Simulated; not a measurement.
## InAu3: reading a single point

```yaml
crystal:
  lattice:
    - [5.93476, 0.07787, -0.06560]
    - [0.06303, 4.75495, 0.04760]
    - [-0.05782, 0.05183, 5.42136]
  atoms:
    - { symbol: Au, position: [0.99804, 0.51886, 0.62625] }
    - { symbol: Au, position: [0.53012, 0.98441, 0.29082] }
    - { symbol: In, position: [0.93867, 0.89164, 0.36370] }
    - { symbol: In, position: [0.49214, 0.56912, 0.66999] }
    - { symbol: Au, position: [0.26348, 0.01107, 0.83718] }
    - { symbol: Au, position: [0.70270, 0.02404, 0.81074] }
    - { symbol: Au, position: [0.72962, 0.49601, 0.14779] }
    - { symbol: Au, position: [0.21477, 0.41270, 0.18687] }
```

The numbers come from plane-wave PAW DFT: r2SCAN, no spin polarisation, 500 eV, 3×4×4 (shifted by 0.5, 0, 0 steps) k points, fermi-dirac occupations (width 0.1064 eV). Nothing was relaxed.

(1) What is the formation energy?

(2) Metal or insulator?

(3) How is the charge shared?

(4) What do density and ELF say about some of the short contacts?

(5) Where is the largest force?

Origin: a strained cell with displaced atoms, so it need not be a known compound. Caveats: the k mesh is coarse if the cell is a metal; atoms or cell far from equilibrium.

Results:

(1) 0.21 eV an atom against the elements' usual phases (free molecules for gases, crystals otherwise, with no correction for O₂ or N₂), so at this geometry it isn't bound against them. Relaxing would lower it.

(2) It is a metal, with about 2.7 states/eV a cell as the mean within 0.25 eV of the Fermi level, mostly In p (35 %), Au d (22 %) and Au s (21 %).

(3) Bader charges in e: In +0.92 to +0.96, Au -0.38 to -0.29. In the mean In gives up most and Au takes most.

(4) Au–In at 2.27 Å: least valence density 0.78 e/Å³ and ELF 0.24 there. Au–Au at 2.62 Å: least valence density 0.47 e/Å³ and ELF 0.24 there. Both are smooth PAW fields, read partly inside the augmentation spheres.

(5) The largest is on In3: 7.31 eV/Å, components (2.57, 6.10, -3.10). It makes 149° with the line to a nearest neighbour, Au1 at 2.27 Å, pointing away from it.

Timing: the run behind this (8 atoms in its input) needed 2.6 min on 2 threads (processor not recorded). The program was a development build.
